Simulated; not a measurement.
An input:

```yaml
crystal:
  lattice:
    - [0.0, 2.7672963881, 2.7672963881]
    - [2.7672963881, 0.0, 2.7672963881]
    - [2.7672963881, 2.7672963881, 0.0]
  atoms:
    - { symbol: Mn, position: [0.125, 0.125, 0.125], spin: 3.545 }
    - { symbol: Mn, position: [0.875, 0.875, 0.875], spin: -3.545 }
hamiltonian:
  xc: r2scan
  pseudopotentials:
    kind: paw
    paw:
      Mn: "pseudopotentials/Mn.paw"
basis:
  ecutwfc: 500
  fft_grid_basis: typed
kpoints:
  mp_grid: { grid: [16, 16, 16], shift: [0, 0, 0] }
magnetization:
  spin_polarized: true
scf:
  occupations: { method: fermi_dirac, width: 0.05 }
```

Output

```
Engine: dft, x86_64-unknown-linux-gnu
Pseudopotentials: kind: paw
Pseudopotential: Mn, paw, valence charge 15, recommended cutoff 500 eV (meta_gga) 
Functional definition: r2SCAN
  parameter k0 = 0.174
  parameter k1 = 0.065
  parameter a1 = 4.9479
  exchange = r2scan_x(k0 = k0, k1 = k1, a1 = a1)
  correlation = r2scan_c
Crystal: 2 atoms, lattice volume = 42.384 Å³
Basis set: ecut = 500 eV, 1067 PW (Γ), exchange–correlation on 120×120×120 points (64 copies of the dense FFT grid, shifted against one another)
Bands: 23, of which v1, the nominal top of the filled ones, is band 15 counted from 1 (14 counted from 0)
Symmetry: 24 space group operations
Space group: F-43m (ITA 216), of the structure as read, at distance tolerance 3.5e-5 Å
Magnetic group: BNS 227.130 (UNI 1632), of the structure as read, at distance tolerance 3.5e-5 Å
k-points: 145 of 4096 (time reversal used)
Non-local potential: Mn, projectors of the file, l = 0: 3, l = 1: 2, l = 2: 3, l = 3: 1
PAW form: soft (Blöchl's): semilocal exchange-correlation on the pseudo side does not see the compensation charge
PAW frozen core: Mn, regenerated for the run's functional (the file was generated under x = pbe(κ = 0.804, μ = 0.2195149727645171), c = pbe(β = 0.06672455060314922))
PAW one-centre angular grid: Mn, 590 points (default); XC on 160 Gauss nodes
Initial density: superposition of atomic densities (chi_scale 0.1, normalization cell)
Starting moments: Σ|m| = 7.09 μB on 2 of 2 sites
Starting magnetic order: antiferromagnet; an inversion exchanges its spin sublattices: spin-degenerate at every k-point
Initial wavefunctions: pseudopotential atomic-orbital guess
Functional: x = r2scan, c = r2scan; τ floored in thin density (d = 2e-4 eV/Å³)
iter 1 solved again at ethr=5.93e-4 eV; its pass at ethr=3.10e-3 eV (dr2=1.78e-1 eV) is discarded
SCF iter   1: F=—  HF=-7804.486957 eV  |F-HF|=—  |Δ(HF+E_count)|=         —  Δρ=2.65e-2 (↑2.65e-2 ↓2.65e-2)  dr2=1.98e-1  dr2_τ=6.63e-3  dr2_m=1.93e-1  M=-0.000 μB ∫|m|=7.356 μB  β_m=0.30  ethr=5.93e-4  ⟨swp⟩=3.0  Hψ=39722  notcnv=0
Mixer restart at iter 1: flushing history
eigensolver tolerance schedule calibrated: the retry pair's looser diagonalisation under-reported the residual by θ = 0.10 (0.14/decade); ethr = c·dr2/N_el runs at the constant in force after the calibration composes with the one it found (an armed cap, an earlier calibration), c = 5.0e-2
spin=Collinear: Kerker preconditioning applied to the charge; magnetization (m = ρ↑ − ρ↓) channel mixes plain (no charge-response kernel on spin).
SCF iter   2: F=—  HF=-7804.809690 eV  |F-HF|=—  |Δ(HF+E_count)|=         —  Δρ=3.17e-2 (↑3.17e-2 ↓3.17e-2)  dr2=1.22e-1  dr2_τ=6.95e-3  dr2_m=3.53e-1  M=-0.000 μB ∫|m|=7.714 μB  β_m=0.30  ethr=3.31e-4  ⟨swp⟩=4.9  Hψ=16951  notcnv=0  defer=24
Mixer restart at iter 2: flushing history
SCF iter   3: F=—  HF=-7805.089170 eV  |F-HF|=—  |Δ(HF+E_count)|=   2.79e-1  Δρ=2.34e-2 (↑2.34e-2 ↓2.34e-2)  dr2=1.08e-1  dr2_τ=3.63e-3  dr2_m=1.85e-1  M=0.000 μB ∫|m|=7.745 μB  β_m=0.30  ethr=2.04e-4  ⟨swp⟩=2.0  Hψ=10934  notcnv=0  defer=328  κ⁻¹=1.0e0(r=1)
SCF iter   4: F=—  HF=-7805.481791 eV  |F-HF|=—  |Δ(HF+E_count)|=   3.93e-1  Δρ=4.79e-3 (↑4.79e-3 ↓4.79e-3)  dr2=5.65e-2  dr2_τ=2.58e-4  dr2_m=7.62e-4  M=-0.000 μB ∫|m|=7.808 μB  β_m=0.30  ethr=1.80e-4  ⟨swp⟩=3.0  Hψ=13368  notcnv=0  defer=328  κ⁻¹=5.9e-3(r=2)
SCF iter   5: F=—  HF=-7805.480781 eV  |F-HF|=—  |Δ(HF+E_count)|=   1.01e-3  Δρ=2.65e-3 (↑2.65e-3 ↓2.65e-3)  dr2=1.45e-2  dr2_τ=9.16e-5  dr2_m=2.57e-4  M=-0.000 μB ∫|m|=7.786 μB  β_m=0.30  ethr=9.44e-5  ⟨swp⟩=2.1  Hψ=10996  notcnv=0  defer=328  κ⁻¹=1.2e-3(r=3)
SCF iter   6: F=—  HF=-7805.481917 eV  |F-HF|=—  |Δ(HF+E_count)|=   1.14e-3  Δρ=1.56e-3 (↑1.56e-3 ↓1.56e-3)  dr2=4.15e-3  dr2_τ=3.01e-5  dr2_m=9.74e-5  M=-0.000 μB ∫|m|=7.788 μB  β_m=0.30  ethr=2.43e-5  ⟨swp⟩=2.0  Hψ=11274  notcnv=0  defer=330  κ⁻¹=7.5e-4(r=4)
SCF iter   7: F=—  HF=-7805.481284 eV  |F-HF|=—  |Δ(HF+E_count)|=   6.33e-4  Δρ=8.42e-4 (↑8.42e-4 ↓8.42e-4)  dr2=7.26e-4  dr2_τ=1.17e-5  dr2_m=3.46e-5  M=0.000 μB ∫|m|=7.795 μB  β_m=0.30  ethr=6.93e-6  ⟨swp⟩=2.1  Hψ=11170  notcnv=0  defer=330  κ⁻¹=8.1e-5(r=5)
SCF iter   8: F=—  HF=-7805.483527 eV  |F-HF|=—  |Δ(HF+E_count)|=   2.24e-3  Δρ=3.07e-4 (↑3.07e-4 ↓3.07e-4)  dr2=9.95e-5  dr2_τ=1.21e-6  dr2_m=4.23e-6  M=-0.000 μB ∫|m|=7.797 μB  β_m=0.30  ethr=1.21e-6  ⟨swp⟩=2.0  Hψ=9158  notcnv=0  defer=330  κ⁻¹=3.2e-5(r=6)
SCF iter   9: F=—  HF=-7805.483862 eV  |F-HF|=—  |Δ(HF+E_count)|=   3.35e-4  Δρ=3.46e-4 (↑3.46e-4 ↓3.46e-4)  dr2=1.09e-4  dr2_τ=8.26e-7  dr2_m=4.44e-6  M=-0.000 μB ∫|m|=7.798 μB  β_m=0.30  ethr=1.66e-7  ⟨swp⟩=2.5  Hψ=11418  notcnv=0  defer=330  κ⁻¹=6.0e-6(r=7)
SCF iter  10: F=—  HF=-7805.484001 eV  |F-HF|=—  |Δ(HF+E_count)|=   1.39e-4  Δρ=6.46e-5 (↑6.46e-5 ↓6.46e-5)  dr2=3.26e-6  dr2_τ=9.79e-8  dr2_m=2.58e-7  M=-0.000 μB ∫|m|=7.796 μB  β_m=0.30  ethr=1.66e-7  ⟨swp⟩=2.0  Hψ=11140  notcnv=0  defer=330  κ⁻¹=7.6e-7(r=8)
SCF iter  11: F=—  HF=-7805.484009 eV  |F-HF|=—  |Δ(HF+E_count)|=   8.02e-6  Δρ=5.24e-5 (↑5.24e-5 ↓5.24e-5)  dr2=1.11e-6  dr2_τ=3.84e-8  dr2_m=1.35e-7  M=-0.000 μB ∫|m|=7.796 μB  β_m=0.30  ethr=5.45e-9  ⟨swp⟩=3.0  Hψ=12647  notcnv=0  defer=330  κ⁻¹=5.0e-7(r=8)
SCF iter  12: F=—  HF=-7805.484016 eV  |F-HF|=—  |Δ(HF+E_count)|=   6.51e-6  Δρ=1.68e-5 (↑1.68e-5 ↓1.68e-5)  dr2=2.32e-7  dr2_τ=2.96e-9  dr2_m=1.69e-8  M=-0.000 μB ∫|m|=7.796 μB  β_m=0.30  ethr=1.86e-9  ⟨swp⟩=2.9  Hψ=12990  notcnv=0  defer=330  κ⁻¹=2.5e-7(r=8)
SCF iter  13: F=—  HF=-7805.484016 eV  |F-HF|=—  |Δ(HF+E_count)|=   1.73e-7  Δρ=7.79e-6 (↑7.79e-6 ↓7.79e-6)  dr2=2.06e-8  dr2_τ=1.38e-9  dr2_m=1.02e-8  M=-0.000 μB ∫|m|=7.796 μB  β_m=0.30  ethr=3.89e-10  ⟨swp⟩=2.0  Hψ=8685  notcnv=0  defer=330  κ⁻¹=7.8e-7(r=8)
SCF iter  14: F=—  HF=-7805.484016 eV  |F-HF|=—  |Δ(HF+E_count)|=   1.80e-7  Δρ=4.86e-6 (↑4.85e-6 ↓4.86e-6)  dr2=1.53e-8  dr2_τ=2.51e-10  dr2_m=2.66e-9  M=0.000 μB ∫|m|=7.796 μB  β_m=0.30  ethr=3.45e-11  ⟨swp⟩=2.9  Hψ=11874  notcnv=0  defer=330  κ⁻¹=4.3e-7(r=8)
SCF iter  15: F=-7805.484016 eV  HF=-7805.484016 eV  |F-HF|=4.23e-9  |Δ(HF+E_count)|=   2.22e-8  Δρ=1.56e-6 (↑1.56e-6 ↓1.56e-6)  dr2=1.17e-9  dr2_τ=4.13e-11  dr2_m=2.66e-10  M=-0.000 μB ∫|m|=7.796 μB  ethr=2.56e-11  ⟨swp⟩=1.1  Hψ=19122  notcnv=0
SCF 1 converged in 15 iterations: F = -7805.484016 eV  dr2 = 1.17e-9
this state was not tested for a lower state beside it, because the mixer in use, unlike msr1, does not test its closes by its own steps (another_mixer; see scf.mixing.algorithm and scf.lower_state_search)
SCF converged after 15 iterations
Magnetization: -0.0000 μB (15.0000 up, 15.0000 down)
Absolute magnetization: 7.7963 μB (∫|ρ↑−ρ↓|, with the PAW one-centre terms)
Spin contamination: 3.5220 ħ² per cell (⟨S²⟩ above its minimum at these occupations)
Per-site moments (μB) at R_I (Å): [(3.5444164057029734, 0.9885764509069027), (-3.544416414992288, 0.9885764509069027)]
Free energy (F): -7805.484016 eV
Harris-Foulkes:  -7805.484016 eV  (|F-HF|=4.23e-9)
Internal energy: -7805.474094 eV  (E = F + TS)
E sigma→0 (E₀):  -7805.479055 eV
Entropy (-TS):   -0.009922 eV (-4.961 meV/atom)
Fermi energy:    9.403767 eV
--- Per-component energies (eV) ---
  E_band       = -701.854405
  E_kinetic    = 599.757400
  E_local      = -4948.960686  (includes V_loc(G=0)·N_el)
  E_nonlocal   = 497.510053
  E_hartree    = 2041.365156
  E_xc         = -214.706812
  E_vxc        = -317.424031  (∫ρ·V_xc dr)
  E_paw        = -2626.471101  (= ΣΔE_a)
  E_vpaw       = -638.219146  (= ΣTr[D̂ρ^β])
  E_aug_tail   = -0.000009  (compensation charges beyond the density's cutoff)
  E_vtau       = 22.753697  (kinetic-family band-sum trace: ∫τ·v_τ [+ j·A + Jᵃ·Aᵃ] dr)
  E_ewald      = -3153.402008
  E_core_change = -0.566086  (= ΣΔE_core)
  E_smearing   = -0.009922  (= −TS)
  E_closure    = 0.000000  (closes the sum)
  Σ components = -7805.484016   (vs F -7805.484016, Δ=0.00e0)
```

Command:

```sh
dft run input.yaml --threads 1 --pin off --max-ram 3584MiB --backend cpu --events-out ev --progress --plain --runs-dir out
```

On 1 thread of Intel(R) Xeon(R) Platinum 8259CL CPU @ 2.50GHz (Skylake/Cascade Lake) (shared host) this took about 100 s of wall time and 100 s of CPU time.
